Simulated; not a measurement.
Input

```yaml
crystal:
  lattice:
    - [0.0, 1.7245499921, 1.7245499921]
    - [1.7245499921, 0.0, 1.7245499921]
    - [1.7245499921, 1.7245499921, 0.0]
  atoms:
    - { symbol: Mn, position: [0.0, 0.0, 0.0] }
hamiltonian:
  xc: blyp
  pseudopotentials:
    kind: paw
    paw:
      Mn: "pseudopotentials/Mn.paw"
basis:
  ecutwfc: 420
  fft_grid_basis: typed
kpoints:
  mp_grid: { grid: [25, 25, 25], shift: [0, 0, 0] }
magnetization:
  spin_polarized: false
scf:
  occupations: { method: fermi_dirac, width: 0.1 }
output:
  stress: true
  write_density: true
  write_potential: true
  elf: true
  volumetric_format: npy
```

Terminal output

```
Engine: dft, aarch64-unknown-linux-gnu
Pseudopotentials: kind: paw
Pseudopotential: Mn, paw, valence charge 15, recommended cutoff 420 eV (normal) 
Functional definition: BLYP
  parameter beta = 0.0042
  parameter a = 0.04918
  parameter b = 0.132
  parameter c = 0.2533
  parameter d = 0.349
  exchange = b88_x(beta = beta)
  correlation = lyp_c(a = a, b = b, c = c, d = d)
Crystal: 1 atoms, lattice volume = 10.258 Å³
Basis set: ecut = 420 eV, 181 PW (Γ), exchange–correlation on 36×36×36 points (8 copies of the dense FFT grid, shifted against one another)
Bands: 12, of which v1, the nominal top of the filled ones, is band 8 counted from 1 (7 counted from 0)
Symmetry: 48 space group operations
Space group: Fm-3m (ITA 225), of the structure as read, at distance tolerance 2.2e-5 Å
k-points: 455 of 15625
Non-local potential: Mn, projectors of the file, l = 0: 3, l = 1: 2, l = 2: 3, l = 3: 1
PAW form: soft (Blöchl's): semilocal exchange-correlation on the pseudo side does not see the compensation charge
PAW frozen core: Mn, regenerated for the run's functional, and the local potential with it (the file was generated under x = pbe(κ = 0.804, μ = 0.2195149727645171), c = pbe(β = 0.06672455060314922))
PAW one-centre angular grid: Mn, 590 points (default); XC on 64 Gauss nodes
Initial density: superposition of atomic densities (neutral atoms: chi_scale 0, normalization atom), corrected by the library's trained network
Initial wavefunctions: pseudopotential atomic-orbital guess
Functional: x = b88, c = lyp
SCF iter   1: F=—  HF=-3905.961656 eV  |F-HF|=—  |Δ(HF+E_count)|=         —  Δρ=2.62e-2  dr2=4.78e-2  ethr=1.77e-3  ⟨swp⟩=4.4  Hψ=26564  notcnv=0
SCF iter   2: F=—  HF=-3905.956901 eV  |F-HF|=—  |Δ(HF+E_count)|=   4.75e-3  Δρ=1.93e-2  dr2=2.01e-2  ethr=3.19e-4  ⟨swp⟩=2.9  Hψ=13745  notcnv=0
SCF iter   3: F=—  HF=-3905.951078 eV  |F-HF|=—  |Δ(HF+E_count)|=   5.82e-3  Δρ=4.52e-3  dr2=6.10e-4  ethr=1.34e-4  ⟨swp⟩=2.5  Hψ=9701  notcnv=0
SCF iter   4: F=—  HF=-3905.951136 eV  |F-HF|=—  |Δ(HF+E_count)|=   5.84e-5  Δρ=3.03e-4  dr2=1.50e-6  ethr=4.07e-6  ⟨swp⟩=1.5  Hψ=6674  notcnv=0
SCF iter   5: F=—  HF=-3905.951138 eV  |F-HF|=—  |Δ(HF+E_count)|=   2.56e-6  Δρ=6.81e-5  dr2=2.34e-7  ethr=9.98e-9  ⟨swp⟩=2.1  Hψ=8503  notcnv=0
SCF iter   6: F=-3905.951138 eV  HF=-3905.951138 eV  |F-HF|=6.23e-10  |Δ(HF+E_count)|=   2.69e-8  Δρ=4.06e-6  dr2=1.01e-9  ethr=6.67e-10  ⟨swp⟩=8.5  Hψ=35920  notcnv=0
SCF 1 converged in 6 iterations: F = -3905.951138 eV  dr2 = 1.01e-9
SCF converged after 6 iterations
Free energy (F): -3905.951138 eV
Harris-Foulkes:  -3905.951138 eV  (|F-HF|=6.23e-10)
Internal energy: -3905.904107 eV  (E = F + TS)
E sigma→0 (E₀):  -3905.927623 eV
Entropy (-TS):   -0.047032 eV (-47.032 meV/atom)
Fermi energy:    21.947889 eV
--- Per-component energies (eV) ---
  E_band       = -132.984154
  E_kinetic    = 310.793627
  E_local      = -1516.757148  (includes V_loc(G=0)·N_el)
  E_nonlocal   = 236.344175
  E_hartree    = 637.911591
  E_xc         = -114.499488
  E_vxc        = -146.470525  (∫ρ·V_xc dr)
  E_paw        = -1306.308717  (= ΣΔE_a)
  E_vpaw       = -292.715920  (= ΣTr[D̂ρ^β])
  E_aug_tail   = -0.000009  (compensation charges beyond the density's cutoff)
  E_ewald      = -2153.400520
  E_core_change = 0.012382  (= ΣΔE_core)
  E_smearing   = -0.047032  (= −TS)
  E_closure    = 0.000000  (closes the sum)
  Σ components = -3905.951138   (vs F -3905.951138, Δ=0.00e0)
--- Stress (GPa, compression-positive) ---
       25.219639       0.000000      -0.000000
        0.000000      25.219639      -0.000000
        0.000000      -0.000000      25.219639
  P = ⅓ Tr σ = 25.2196 GPa (252.196 kbar)
--- Band table (eV; the first three rows and the last of 455) ---
  k-point 0: bands = ["-57.2295", "-25.5383", "-25.5383", "-25.5383", "13.5844", "20.6835", "20.6835", "20.6835", "22.5212", "22.5212", "43.8852", "49.8310"]
  k-point 1: bands = ["-57.2265", "-25.5528", "-25.5401", "-25.5401", "13.6555", "20.6526", "20.7069", "20.7069", "22.5086", "22.5086", "43.8928", "49.0976"]
  k-point 2: bands = ["-57.2178", "-25.5954", "-25.5455", "-25.5455", "13.8659", "20.5650", "20.7725", "20.7725", "22.4759", "22.4759", "43.8593", "47.6445"]
  k-point 454: bands = ["-56.9771", "-26.1362", "-26.0996", "-25.8637", "18.2745", "19.4896", "19.7682", "22.3219", "24.0751", "31.8385", "32.7180", "34.8603"]
```

The BLYP equation of state behind this took 4.8 s on 2 threads (processor not recorded). The program was a development build.
